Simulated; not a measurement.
Zincblende CsCl, relaxed with r2SCAN. It is cubic, F-43m (No. 216); conventional cell a = 7.811 Å, 59.58 Å³ an atom. Around Cs lie 4 Cl at 3.38 Å; around Cl lie 4 Cs at 3.38 Å.

The axes x, y and z are those of this cell:
```
Cs Cl
1.0
     0.00000    3.90564    3.90564
     3.90564    0.00000    3.90564
     3.90564    3.90564    0.00000
Cs Cl
1 1
Direct
  0.00000 0.00000 0.00000
  0.25000 0.25000 0.25000
```

Unstrained: PBE gives an indirect gap of 4.331 eV, from W to Γ; the least direct gap is 4.558 eV at Γ. With r2SCAN the valence top lies at W and the conduction bottom at Γ, 4.934 eV higher; the smallest vertical gap, at Γ, is 5.160 eV. HSE06 gives an indirect gap of 5.514 eV, from W to Γ; the least direct gap is 5.752 eV at Γ. Meshes: PBE 6×6×6, r2SCAN 6×6×6, HSE06 4×4×4. Strains are changes of length per length. After each strain the atoms were relaxed again with r2SCAN in this cell and within any symmetry left, so distortions that break it or need a larger cell weren't tested; points keep the names that they have in the unstrained zone. Under uniaxial strain the other axes carry as much stress as the strained one: the cell is very soft in shear and may be mechanically unstable. Note: simulated data, non-magnetic, for a generated structure that need not be the stable one.

(1) Estimate what uniaxial +3.0 % along x, other directions held does to the gap.

(2) Estimate what uniaxial -1.0 % along z, other directions held does to the gap.

(3) Estimate what epitaxial +5.0 % in the plane normal to [111], free normal strain -9.90 % does to the gap.

(4) Estimate what isotropic -1.0 % on every length does to the gap.

(5) Apply uniaxial +4.0 % along [111], other directions held. How far does the gap move, against the unstrained cell?

Answers

(1) PBE: the gap goes from 4.331 to 4.283 eV (-0.048 eV); the edges go from W → Γ to (0.354, -1/2, -0.146) → Γ. r2SCAN: the gap goes from 4.934 to 4.898 eV (-0.036 eV); the edges go from W → Γ to (0.354, -1/2, -0.146) → Γ. HSE06: the gap goes from 5.514 to 5.462 eV (-0.051 eV); the edges move from W → Γ to X → Γ. The r2SCAN energy rises by 2.0 meV an atom.

(2) PBE: the gap goes from 4.331 to 4.344 eV (+0.012 eV). r2SCAN: the gap goes from 4.934 to 4.942 eV (+0.008 eV). HSE06: the gap goes from 5.514 to 5.527 eV (+0.013 eV). The r2SCAN energy rises by 0.0 meV an atom.

(3) PBE: the gap goes from 4.331 to 4.276 eV (-0.055 eV); the edges go from W → Γ to (0.208, -1/2, -0.208) → Γ. r2SCAN: the gap goes from 4.934 to 4.885 eV (-0.049 eV); the edges go from W → Γ to (0.208, -1/2, -0.208) → Γ. HSE06: the gap goes from 5.514 to 5.458 eV (-0.055 eV); the edges go from W → Γ to (0.208, -1/2, -0.208) → Γ. The r2SCAN energy rises by 6.8 meV an atom.

(4) PBE: the gap goes from 4.331 to 4.375 eV (+0.043 eV). r2SCAN: the gap goes from 4.934 to 4.964 eV (+0.030 eV). HSE06: the gap goes from 5.514 to 5.559 eV (+0.046 eV). The r2SCAN energy rises by 1.0 meV an atom.

(5) PBE: the gap goes from 4.331 to 4.269 eV (-0.062 eV); the edges move from W → Γ to X → Γ. r2SCAN: the gap goes from 4.934 to 4.889 eV (-0.045 eV). HSE06: the gap goes from 5.514 to 5.448 eV (-0.066 eV). The r2SCAN energy rises by 4.0 meV an atom.

The runs are scalar-relativistic, without spin-orbit coupling.

Where an edge lies off the special points, it is a point of the mesh or the k point where a search put PBE's edge or least direct gap, reused for the other functionals, whose own edges may lie a little apart.

Coordinates of k points refer to the reciprocal vectors of the primitive cell of the runs.

The meshes of the hybrids are coarse, so their gaps aren't converged to the digits shown.

For some runs the program warns that the potential is rough where the density is thin, which bears on the empty states there.

Wall-clock times with 2 atoms in the input: PBE single point (6 runs), 1.1 to 1.9 s each; r2SCAN single point (6 runs), 2.8 to 4.6 s each; HSE06 single point (6 runs), 26 to 34 s each. They ran on 4 threads of Arm Neoverse V1. Launch command: `dft run input.yaml --threads 4 --pin off --max-ram 4608MiB --backend cpu --events-out ev --progress --plain --runs-dir out`. The times give a sense of scale, and aren't a controlled comparison. The hosts were shared with other jobs. The program was a development build.
